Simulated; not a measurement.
NiMoIrPdW under compression: one row to predict

It was reached by relaxing an invented guess, and it needn't be the stable form of this composition.

Computed with DFT PBE, scalar-relativistic, plane waves, PAW. Plane waves to 420 eV, a 16×16×16 mesh through Γ for the 5-atom cell and 0.10 eV Gaussian smearing; no spin polarisation.

```
Ni Mo Pd Ir W
1.0
    -1.37004    1.37004    9.71647
     1.37004   -1.37004    9.71647
     1.37004    1.37004   -9.71647
Ni Mo Pd Ir W
1 1 1 1 1
Direct
  0.19862 0.19862 0.00000
  0.60922 0.60922 0.00000
  0.79309 0.79309 0.00000
  0.39944 0.39944 0.00000
  0.99565 0.99565 0.00000
```

The cell was set to several volumes, with shape and atoms relaxed at each where symmetry leaves them free. Pressure is positive in compression, and energies count from the lowest row. No row has a gap on its mesh.

| row | V (Å³/atom) | P (GPa) | ΔE (meV/atom) |
| --- | --- | --- | --- |
| 1 | 12.840 | 41.70 | 199.8 |
| 2 | 13.277 | ? | ? |
| 3 | 13.715 | 17.09 | 43.4 |
| 4 | 14.153 | 7.74 | 10.0 |
| 5 | 14.590 | -0.03 | 0.0 |
| 6 | 15.028 | -6.46 | 9.3 |
| 7 | 15.466 | -11.71 | 34.6 |
| 8 | 16.049 | -17.14 | 87.9 |

Problem. Find B = −V·ΔP/ΔV from rows 4 and 6 and from rows 1 and 3, and from the two its slope B′ and its value B0 at zero pressure.

Solution. Rows 4 and 6 give −(14.153 + 15.028)/2 × (-6.46 − (7.74))/(15.028 − 14.153) = 236.8 GPa at a mean pressure of 0.64 GPa. Rows 1 and 3 give −(12.840 + 13.715)/2 × (17.09 − (41.70))/(13.715 − 12.840) = 373.4 GPa at a mean pressure of 29.40 GPa. So B′ = (373.4 − 236.8)/(29.40 − (0.64)) = 4.75 and B0 = 236.8 − 4.75 × (0.64) = 233.8 GPa. A third-order Birch–Murnaghan fit to all the energies gives B0 = 234.3 GPa and B′ = 5.3.

Problem. Estimate the pressure and energy of row 2.

Solution. From row 5, V0 = 14.590 × (1 + (-0.03)/233.8) = 14.588 Å³/atom. Murnaghan's form P = (B0/B′)·[(V0/V)^B′ − 1] gives (233.8/4.75) × [(14.588/13.277)^4.75 − 1] = 27.76 GPa; the computed pressure is 28.30 GPa, so the estimate is off by -0.54 GPa. The work of compression from row 3, with the mean of the two pressures, gives ΔE = 43.4 + (27.76 + 17.09)/2 × (13.715 − 13.277)/160.2 × 1000 = 104.7 meV/atom (1 eV/Å³ = 160.2 GPa); the computed value is 104.8 meV/atom.

Spin–orbit coupling, which can matter for Ir and W, is left out. Trial moments died out on the coarse mesh, so the last step has no spin; another magnetic start might hold. All volumes keep the k mesh of the relaxed cell. A later test with randomly moved atoms came back to the same energy, though modes that don't fit the test's cell weren't probed.

Wall time of the runs with 5 atoms in the input, where recorded: PBE single point (2 runs), 4.9 to 29 s each; PBE cell relaxation, 60 s; PBE fixed-volume relaxation (7 runs), 2.2 to 3.6 min each. They ran on 5 threads of Arm Neoverse V2. Launch command: `dft run input.yaml --threads 5 --pin off --max-ram 17920MiB --backend cpu --events-out ev --progress --plain --runs-dir out`. The times give a sense of scale, and aren't a controlled comparison. The hosts were shared with other jobs. The program was a development build.
